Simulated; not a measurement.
BaBr2 as a single layer and stacked, in a plane-wave code: the sheet was relaxed with r2SCAN, the bulk with r2SCAN+rVV10. The cells were built from prototypes, so some may not be known phases; no magnetic order is allowed.

2H monolayer:
```yaml
crystal:
  lattice:
    - [4.64990, 0.00000, 0.00000]
    - [-2.32495, 4.02693, 0.00000]
    - [0.00000, 0.00000, 32.19519]
  atoms:
    - { symbol: Ba, position: [0.33333, 0.66667, 0.27954] }
    - { symbol: Br, position: [0.66667, 0.33333, 0.33657] }
    - { symbol: Br, position: [0.66667, 0.33333, 0.22252] }
```
The sheet repeats along a and b alone.

3R-MoS2 type:
```cif
data_structure
_symmetry_space_group_name_H-M 'R3m:H'
_symmetry_Int_Tables_number 160
_cell_length_a 4.6330
_cell_length_b 4.6330
_cell_length_c 19.5423
_cell_angle_alpha 90.000
_cell_angle_beta 90.000
_cell_angle_gamma 120.000
_cell_volume 363.26
loop_
_atom_site_label
_atom_site_type_symbol
_atom_site_symmetry_multiplicity
_atom_site_Wyckoff_symbol
_atom_site_fract_x
_atom_site_fract_y
_atom_site_fract_z
_atom_site_occupancy
Ba1 Ba 3 a 0.00000 0.00000 0.00039 1
Br1 Br 3 a 0.33333 0.66667 0.09312 1
Br2 Br 3 a 0.00000 0.00000 0.23982 1
```

Bulk gaps (eV; d direct, i indirect): 3R-MoS2 type: r2SCAN 4.05 i (Γ → F), PBE+SOC 3.58 d (Γ).

**Question.** What happens to the gap in the single layer?

**Answer.** r2SCAN 4.63 i ((-0.104, 0.229, 0) → Γ–M (0.85)), PBE+SOC 4.21 i ((-0.104, 0.229, 0) → Γ–M (0.85)) eV. With r2SCAN that is +0.58 eV against 3R-MoS2 type. With PBE+SOC that is +0.63 eV against 3R-MoS2 type.

**Question.** How does the in-plane lattice length compare?

**Answer.** 4.650 Å in the sheet, 4.633 Å in 3R-MoS2 type (the functionals differ).

Only the levels marked +SOC include spin-orbit coupling.

Where an edge lies off the special points, it is a point of the mesh or the k point where a search put PBE's edge or least direct gap, reused for the other functionals, whose own edges may lie a little apart.

Coordinates of k points refer to the reciprocal vectors of the primitive cell of the runs.

Time and hardware: 11 timed runs behind this (inputs of 3 atoms) took 12 s to 2.5 min of wall time each (median 44 s), on 2 to 4 threads of Arm Neoverse N1 or Intel Xeon at 2.5 GHz (Skylake/Cascade Lake). Among them: PBE band structure (2 runs), 12 to 19 s each on 2 to 4 threads; PBE relaxation, 22 s on 4 threads; r2SCAN single point (2 runs), 19 to 30 s each on 2 to 4 threads; r2SCAN relaxation, 56 s on 4 threads; r2SCAN+rVV10 relaxation, 2.5 min on 2 threads. Each time covers all that its run computed. The hosts were shared with other jobs. The program was a development build.
